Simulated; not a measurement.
Level of theory: DFT PBE, scalar-relativistic, plane waves, PAW. Settings: cutoff 420 eV, Γ-centred meshes spaced at most about 0.3 Å⁻¹ (2π included), Gaussian smearing. No spin polarisation.

These are static total energies at zero pressure.

**Question.** Which of these relaxed structures of Mg2CdTe3 is the lowest in energy?
A.

```cif
data_structure
_symmetry_space_group_name_H-M 'P6_3/mmc'
_symmetry_Int_Tables_number 194
_cell_length_a 4.2807
_cell_length_b 4.2807
_cell_length_c 20.8158
_cell_angle_alpha 90.000
_cell_angle_beta 90.000
_cell_angle_gamma 120.000
_cell_volume 330.33
loop_
_atom_site_label
_atom_site_type_symbol
_atom_site_symmetry_multiplicity
_atom_site_Wyckoff_symbol
_atom_site_fract_x
_atom_site_fract_y
_atom_site_fract_z
_atom_site_occupancy
Mg1 Mg 4 e 0.00000 0.00000 0.16750 1
Cd1 Cd 2 a 0.00000 0.00000 0.50000 1
Te1 Te 4 f 0.33333 0.66667 0.08650 1
Te2 Te 2 d 0.33333 0.66667 0.75000 1
```

B.

```cif
data_structure
_symmetry_space_group_name_H-M 'P6_3mc'
_symmetry_Int_Tables_number 186
_cell_length_a 4.6335
_cell_length_b 4.6335
_cell_length_c 22.6466
_cell_angle_alpha 90.000
_cell_angle_beta 90.000
_cell_angle_gamma 120.000
_cell_volume 421.06
loop_
_atom_site_label
_atom_site_type_symbol
_atom_site_symmetry_multiplicity
_atom_site_Wyckoff_symbol
_atom_site_fract_x
_atom_site_fract_y
_atom_site_fract_z
_atom_site_occupancy
Mg1 Mg 2 b 0.33333 0.66667 0.66424 1
Mg2 Mg 2 b 0.33333 0.66667 0.99947 1
Cd1 Cd 2 b 0.33333 0.66667 0.33322 1
Te1 Te 2 b 0.33333 0.66667 0.12422 1
Te2 Te 2 b 0.33333 0.66667 0.45976 1
Te3 Te 2 b 0.33333 0.66667 0.78909 1
```

**Answer.** B. The other, A, lies 105 meV/atom higher. Forms: B P6_3mc; A P6_3/mmc. Counting Te atoms around Cd and Mg (those within 1.25 times the shortest such distance or 1.15 times the sum of covalent radii, 1.27 where that leaves under three): B has Mg 4, Cd 4; A has Mg 6, Cd 6. Both come from invented guesses.

These runs have no spin–orbit coupling, which can matter for Te. Cells relaxed within their symmetry can be saddle points. Some types were kept out of the candidates beforehand, so the set may lack a known form.
